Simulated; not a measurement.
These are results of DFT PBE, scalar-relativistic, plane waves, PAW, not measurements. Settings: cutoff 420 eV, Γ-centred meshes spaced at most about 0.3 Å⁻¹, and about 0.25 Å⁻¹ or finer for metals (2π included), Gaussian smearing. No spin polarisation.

Each guess is relaxed in cell and atoms at zero pressure, on a coarse mesh first where it starts far from rest and then on a converged one. The steps can't lower the symmetry of the start, but it can rise. Energies are static (0 K, no zero-point motion).

Two unrelaxed guesses for GeBr:

A.

```
CELL_PARAMETERS angstrom
0.00000 2.96912 2.96912
2.96912 0.00000 2.96912
2.96912 2.96912 0.00000
ATOMIC_POSITIONS crystal
Ge 0.50000 0.50000 0.50000
Br 0.00000 0.00000 0.00000
```

B.

```
CELL_PARAMETERS angstrom
3.15910 0.00000 0.00000
0.00000 3.15910 0.00000
0.00000 0.00000 5.44693
ATOMIC_POSITIONS crystal
Ge 0.00000 0.00000 0.50000
Br 0.00000 0.00000 0.00000
```

Question: Where do they end, and which end is lower?

Answer: B ends lower, by 37 meV/atom. A: Fm-3m at 26.2 Å³/atom → Fm-3m (rock salt type) at 27.7 Å³/atom; B: P4/mmm at 27.2 Å³/atom → P4/mmm at 30.2 Å³/atom. Counting Br atoms around Ge (those within 1.25 times the shortest such distance or 1.15 times the sum of covalent radii, 1.27 where that leaves under three; the shortest distance is added where it exceeds 1.18 times the sum of covalent radii), the end of A has Ge 6 from 3.0 Å and the end of B has Ge 2. End of A. Conventional cell: a = 6.050 Å. Around Ge lie 6 Br at 3.02 Å; Br has 6 Ge at 3.02 Å. End of B. Conventional cell: a = 3.402 Å, c = 5.217 Å. Ge is surrounded by 2 Br at 2.61 Å; Br is surrounded by 2 Ge at 2.61 Å.

Ends held by symmetry can be saddle points. Neither end is the lowest form computed: that has the nickel arsenide type, space group P6_3/mmc (No. 194) and lies 165 meV/atom below the better end. Even the lowest of the cells shown lies +0.21 eV/atom against the elements. Weakly bound directions are ill-defined at this level, which has no dispersion term (P4/mmm), and this can change margins and order among such cells. In P4/mmm, Fm-3m an odd number of electrons in the primitive cell allows no gap without spin; a larger cell or a magnetic state could open one. Some structure types and database cells were kept out of the candidates from the start, so a known form may be missing.
